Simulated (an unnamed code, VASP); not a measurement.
**Ta2S: VASP beside the unnamed code**

```
CELL_PARAMETERS angstrom
2.79098 0.00000 0.00000
0.00000 2.79098 0.00000
0.00000 0.00000 7.58271
ATOMIC_POSITIONS crystal
Ta 0.50000 0.50000 0.18649
Ta 0.50000 0.50000 0.81351
S 0.50000 0.50000 0.50000
```

Alike in both runs: functional PBE; k mesh 6 × 6 × 4; occupations gaussian, width 0.1 eV; no spin polarisation.

The unnamed code relaxed the structure, and its values are those at the end. VASP's run is a single point on that final structure, the one shown.

```csv
,VASP,unnamed code
version,VASP 6.6.1,unnamed code
potentials or method,"VASP PAW PBE potentials, release 64 (Ta_pv, S)","scalar-relativistic, plane waves, PAW"
plane-wave cutoff (eV),520,420
valence electrons in the cell,28,32
```

VASP gave:

| Item | Value |
| --- | --- |
| gap on the k mesh at the Fermi level (eV) | none |
| pressure (GPa) | 0.0 |
| rms of the force components (eV/Å) | 0.001 |

Problem. What did the unnamed code give for the same quantities?

Solution. gap on the k mesh at the Fermi level (eV): none; pressure (GPa): 0.0; rms of the force components (eV/Å): 0.006.

A gap of «none» marks a metal or a gap that the smearing closes. The two sets of potentials don't hold the same shells in valence.

Caveats: the k mesh is coarse (spacing up to 0.38 Å⁻¹), so the values aren't converged. The runs have no spin-orbit coupling, so splittings on Ta are missing.

How long it took:

|  | VASP | unnamed code |
| --- | --- | --- |
| wall time | not given | 24 s |
| run on | 1 core | 1 thread |
| processor | Intel Xeon 6975P-C (Granite Rapids) | Arm Neoverse V2 |
| launch command | `mpirun -np 1 vasp_std > vasp.out` | `dft run input.yaml --threads 1 --pin off --max-ram 2048MiB --backend cpu --events-out ev --progress --plain --runs-dir out` |

Each run was timed once on a shared host, so it is rough. The unnamed code's time covers its whole relaxation, of 10 steps. The unnamed code was a development build. These times show the scale of the cost.
